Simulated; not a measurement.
**Polymorphs and borrowed structures of MgSiSe3**

MgSiSe3 was placed in 6 structures, borrowed from other compounds or built from prototypes, and relaxed with PBEsol and then r2SCAN+rVV10 in a PAW code, symmetry kept. Energies are static, from a final single point; gaps are the least over its mesh and special points. No spin polarisation and no zero-point or thermal terms; whether a cell exists isn't addressed.

```tsv
start	ends in	volume (Å³/atom)	energy, r2SCAN+rVV10 (meV/atom)	gap, r2SCAN+rVV10 (eV)	shaken (PBEsol)
NaFeF3 type (No. 63)	Cmcm	19.97	138	metal	not tested
BiSbTe3 type (No. 160)	R3m	21.54	169	metal	returns (10 atoms)
NaNbO3 type (No. 148)	R-3	21.03	0	1.10	not tested
NaNbO3 type (No. 161)	R3c	21.38	64	0.50	not tested
KVCl3 type (No. 194)	P6_3/mmc	22.61	528	metal	not tested
KZnF3 type (No. 221)	Pm-3m	22.39	683	metal	not tested
```
Energies count from the lowest cell; the last column tells what a randomly displaced small cell does when relaxed without symmetry, which tests only the distortions that fit it.

Of the symmetric cells the lowest is the one started from NaNbO3 type (No. 148), which ends in R-3 (No. 148), 64 meV an atom below the next (NaNbO3 type (No. 161)). Other structures, not tried here, could lie lower.

The cells in order of energy (the first three):
- NaNbO3 type (No. 148): R-3, 21.03 Å³ an atom. Around Mg lie 6 Se at 2.62–2.80 Å; around Si lie 6 Se at 2.46 Å; around Se lie 2 Si at 2.46 Å and 2 Mg at 2.62–2.80 Å.
- NaNbO3 type (No. 161): R3c, 21.38 Å³ an atom. Around Mg lie 6 Se at 2.65–2.67 Å; around Si lie 6 Se at 2.35–2.79 Å; around Se lie 2 Si at 2.35–2.79 Å and 2 Mg at 2.65–2.67 Å.
- NaFeF3 type (No. 63): Cmcm, 19.97 Å³ an atom. Around Mg lie 8 Se at 2.61–3.02 Å; around Si lie 6 Se at 2.48–2.49 Å; around Se lie 2 Si at 2.48 Å and 2 Mg at 2.61 Å; around Se lie 2 Si at 2.49 Å and 3 Mg at 2.99–3.02 Å.

The lowest symmetric cell:
```
Mg Si Se
1.0
     3.18837    1.84081    5.97173
    -3.18837    1.84081    5.97173
     0.00000   -3.68162    5.97173
Mg Si Se
2 2 6
Cartesian
  0.0000 0.0000 11.5156
  0.0000 0.0000 6.3996
  0.0000 0.0000 15.0387
  0.0000 0.0000 2.8765
  -2.3522 -0.0826 7.5563
  1.1046 2.0784 7.5563
  1.2476 -1.9958 7.5563
  2.3522 0.0826 10.3589
  -1.1046 -2.0784 10.3589
  -1.2476 1.9958 10.3589
```

Spin-orbit coupling is left out.

Wall-clock times with 5 to 10 atoms in the input: r2SCAN+rVV10 single point (6 runs), 7.6 to 64 s each; PBEsol relaxation (7 runs), 12 s to 8.6 min each; r2SCAN+rVV10 relaxation (6 runs), 27 s to 5.3 min each. They ran on 2 to 4 threads of various AMD EPYC, Arm Neoverse and Intel Xeon processors. Launch command of the longest: `dft run input.yaml --threads 2 --pin off --max-ram 2211MiB --backend cpu --events-out ev --progress --plain --runs-dir out`. This isn't a like-for-like benchmark. The hosts were shared, so the times are rough. The program was a development build.
